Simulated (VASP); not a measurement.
# BP: MP2 energy, by NBANDSHIGH

BP, F-43m (no. 216), 2 atoms in the cell. HF, MP2; PAW potentials P_GW, B_GW (PBE set).

| NBANDSHIGH | MP2 correlation energy (eV) | Exchange part of the second-order energy (eV) | Total energy in Hartree-Fock (eV) | Total energy in MP2 (eV) | Time (s) |
|---|---|---|---|---|---|
| 8 | -1.208 | 0.929 | -1.484 | -2.692 | 8.1 |
| 16 | -3.143 | 2.238 | -1.484 | -4.627 | 8.0 |
| 28 | -4.138 | 2.902 | -1.484 | -5.622 | 7.9 |
| 44 | -4.648 | 3.241 | -1.484 | -6.132 | 8.0 |
| 64 | -5.005 | 3.493 | -1.484 | -6.489 | 8.4 |
| 100 | -5.218 | 3.619 | -1.484 | -6.702 | 8.3 |

Limits: The primitive cell is sampled at Gamma alone, so every total energy is off by electronvolts; only differences at like settings carry meaning.

## Input of the first row

INCAR.step1:
```
ALGO     = Normal         # electronic algorithm
EDIFF    = 1E-6           # SCF threshold, eV
ENCUT    = 350            # plane-wave cutoff, eV
GGA      = PE             # functional
ISMEAR   = 0              # smearing method
ISYM     = -1           
LASPH    = T              # aspherical terms in the spheres
LCHARG   = F              # write CHGCAR
LREAL    = F              # projectors in reciprocal space
LWAVE    = T              # write WAVECAR
PREC     = Accurate       # precision mode
SIGMA    = 0.001          # smearing width, eV
```

INCAR.step2, as INCAR.step1 but for:
```
- ALGO = Normal
- EDIFF = 1E-6
+ AEXX = 1.0
+ AGGAC = 0.0
+ ALDAC = 0.0
+ ALGO = All
+ EDIFF = 1E-7
+ HFRCUT = -1
+ LHFCALC = T
+ PRECFOCK = Fast
```

INCAR.step3, as INCAR.step2 but for:
```
- ALGO = All
- EDIFF = 1E-7
+ ALGO = Exact
+ EDIFF = 1E-8
+ NBANDS = 331
+ NELM = 1
```

INCAR.step4, as INCAR.step3 but for:
```
- ALGO = Exact
- EDIFF = 1E-8
- NBANDS = 331
- NELM = 1
+ ALGO = MP2NO
+ LAPPROX = T
+ NBANDS = 332
```

INCAR.step5, as INCAR.step4 but for:
```
- ALGO = MP2NO
- LAPPROX = T
- NBANDS = 332
+ ALGO = Subrot
+ NBANDS = 8
+ NBANDSHIGH = 8
+ NELM = 1
```

INCAR.step6, as INCAR.step5 but for:
```
- ALGO = Subrot
- HFRCUT = -1
- LWAVE = T
- NELM = 1
+ ALGO = MP2
+ LMAXFOCKAE = 4
+ LWAVE = F
```

KPOINTS:
```
k-points
0
Gamma
  1 1 1
```

POSCAR:
```
BP
1.0
    0.0000000000      2.2690000000      2.2690000000
    2.2690000000      0.0000000000      2.2690000000
    2.2690000000      2.2690000000      0.0000000000
P B
1 1
Direct
    0.7500000000      0.7500000000      0.7500000000
    0.0000000000      0.0000000000      0.0000000000
```

Commands (each step's output is kept before the next begins):
```
cat potpaw_PBE.64/P_GW/POTCAR potpaw_PBE.64/B_GW/POTCAR > POTCAR
cp INCAR.step1 INCAR
mpirun -np 4 vasp_std > vasp.out
cp INCAR.step2 INCAR
mpirun -np 4 vasp_std > vasp.out
cp INCAR.step3 INCAR
mpirun -np 4 vasp_std > vasp.out
cp INCAR.step4 INCAR
mpirun -np 4 vasp_std > vasp.out
cp WAVECAR.FNO WAVECAR
cp INCAR.step5 INCAR
mpirun -np 4 vasp_std > vasp.out
cp INCAR.step6 INCAR
mpirun -np 4 vasp_std > vasp.out
```

Changes of the last row against the first:
```
(steps 5 and 6)
- NBANDS = 8
- NBANDSHIGH = 8
+ NBANDS = 100
+ NBANDSHIGH = 100
```

VASP 6.6.1 took 8.1 s on 4 cores (Intel Xeon Platinum 8488C (Sapphire Rapids)), a shared host.
